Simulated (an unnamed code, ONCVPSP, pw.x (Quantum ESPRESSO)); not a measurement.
# From atom to crystal: ONCV potential for germanium

ONCVPSP 4.0.1.1 (patched build) input, shortened (lines: element, Z, core and valence counts, functional; n l f; lmax; l rc ep ncon nbas qcut; lloc lpopt rc5 dvloc0; l nproj debl; icmod fcfact rcfact), PBEsol, scalar-relativistic:

```
  Ge 32.00    6    2  -116133      upf
    1    0    2.00
    2    0    2.00
    2    1    6.00
    3    0    2.00
    3    1    6.00
    3    2   10.00
    4    0    2.00
    4    1    2.00
    2
    0    1.90    0.00    4    7    3.40
    1    2.50    0.00    3    7    2.80
    2    2.50    0.02    4    7    5.40
    4    3    1.50    0.00
    0    2    1.90
    1    1    1.70
    2    2    1.70
    3    1.75    1.50
```

Atomic tests: cutoffs needed: 16 Ha and 31 Ha (the cutoffs (Ha) at which the residual kinetic energy of the hardest occupied pseudo-wave falls to 1 and 0.1 mHa per electron); ghost test: no bound ghost flagged; GHOST(+) flagged for s at 140.3 eV; largest excitation error: -376 meV (all-electron minus pseudo) for 4s1 4p0, out of 4 test configurations.

Crystal test: bcc Ge in pw.x 7.5, no spin, 14³ k-points, Fermi–Dirac smearing 0.01 Ry, cutoffs 75/300 Ry. The reference is all-electron LAPW (unnamed code) with the same functional, mesh and smearing; V0 and B0 come from Birch–Murnaghan fits to the pressures at five volumes. Errors are pseudo minus all-electron; Δ is the rms difference of the E(V) curves that follow from these fits, minima aligned, over ±6 % about the mean V0. Mesh and smearing are coarse, so the numbers serve the comparison and aren't converged zero-temperature values; the lattice is a test structure that the element need not adopt.

All-electron: a0 = 3.319 Å (V0 = 18.28 Å³/atom), B0 = 75.0 GPa.

**Question.** How far does the potential miss the all-electron equation of state?

**Answer.** mean pressure error (GPa): -0.45; a0 (Å): 3.312; a0 error (%): -0.20; B0 error (%): +2.3; Δ (meV/atom): 1.8.

```tsv
V (Å³/atom)	P all-electron (GPa)	P pseudo (GPa)
17.383	4.19	3.73
17.841	1.91	1.45
18.298	-0.09	-0.54
18.755	-1.83	-2.28
19.213	-3.36	-3.79
```

**Question.** At the middle volume, how do free energy and pressure move when the wave cutoff is lowered (ecutrho kept at four times it)?

**Answer.**

```json
{"cutoff (Ry)": "34", "shift of F (meV/atom)": "+44.4", "shift of P (GPa)": "-0.10"}
{"cutoff (Ry)": "45", "shift of F (meV/atom)": "+38.3", "shift of P (GPa)": "-0.43"}
{"cutoff (Ry)": "60", "shift of F (meV/atom)": "+8.5", "shift of P (GPa)": "-0.45"}
```

Input at the middle volume:

```
&control
  calculation='scf', prefix='x', pseudo_dir='./', outdir='./tmp', tstress=.true., disk_io='low'
/
&system
  ibrav=0, nat=1, ntyp=1, ecutwfc=75, ecutrho=300, nbnd=9,
  occupations='smearing', smearing='fd', degauss=0.01
/
&electrons
  conv_thr=1e-09, mixing_beta=0.4, electron_maxstep=70
/
ATOMIC_SPECIES
Ge 1.0 Ge.UPF
CELL_PARAMETERS angstrom
  -1.66002468 1.66002468 1.66002468
  1.66002468 -1.66002468 1.66002468
  1.66002468 1.66002468 -1.66002468
ATOMIC_POSITIONS crystal
Ge 0.0000 0.0000 0.0000
K_POINTS automatic
14 14 14 0 0 0
```

```bash
pw.x < Ge.scf.in > Ge.scf.out
```

Lines of the output:

```
Message from routine setup:
     using ibrav=0 with symmetry is DISCOURAGED, use correct ibrav instead
     lattice parameter (alat)  =       5.4334  a.u.
     unit-cell volume          =     123.4810 (a.u.)^3
     number of electrons       =         4.00
     number of Kohn-Sham states=            9
     kinetic-energy cutoff     =      75.0000  Ry
     charge density cutoff     =     300.0000  Ry
     scf convergence threshold =      1.0E-09
     Exchange-correlation= PBESOL
     number of k points=   104  Fermi-Dirac smearing, width (Ry)=  0.0100
     iteration #  1     ecut=    75.00 Ry     beta= 0.40
     total energy              =      -8.58307872 Ry
     estimated scf accuracy    <       0.00217121 Ry
     iteration #  2     ecut=    75.00 Ry     beta= 0.40
     total energy              =      -8.58283658 Ry
     estimated scf accuracy    <       0.00061983 Ry
     iteration #  3     ecut=    75.00 Ry     beta= 0.40
     total energy              =      -8.58288250 Ry
     estimated scf accuracy    <       0.00000259 Ry
     iteration #  4     ecut=    75.00 Ry     beta= 0.40
     c_bands:  1 eigenvalues not converged
     total energy              =      -8.58288385 Ry
     estimated scf accuracy    <       0.00000004 Ry
     iteration #  5     ecut=    75.00 Ry     beta= 0.40
     total energy              =      -8.58288387 Ry
     estimated scf accuracy    <          4.0E-09 Ry
     iteration #  6     ecut=    75.00 Ry     beta= 0.40
     the Fermi energy is     7.9966 ev
!    total energy              =      -8.58288387 Ry
     estimated scf accuracy    <          9.3E-11 Ry
     smearing contrib. (-TS)   =      -0.00187034 Ry
     The total energy is F=E-TS. E is the sum of the following terms:
     one-electron contribution =       3.79218991 Ry
     hartree contribution      =       0.07335458 Ry
     xc contribution           =      -3.16573502 Ry
     ewald contribution        =      -9.28082301 Ry
     convergence has been achieved in   6 iterations
          total   stress  (Ry/bohr**3)                   (kbar)     P=       -5.42
```

The run at the middle volume (104 k-points, 6 iterations) took about 10 s on one core of a shared host (Neoverse-V2, 96 threads, 742 GiB, load 47).
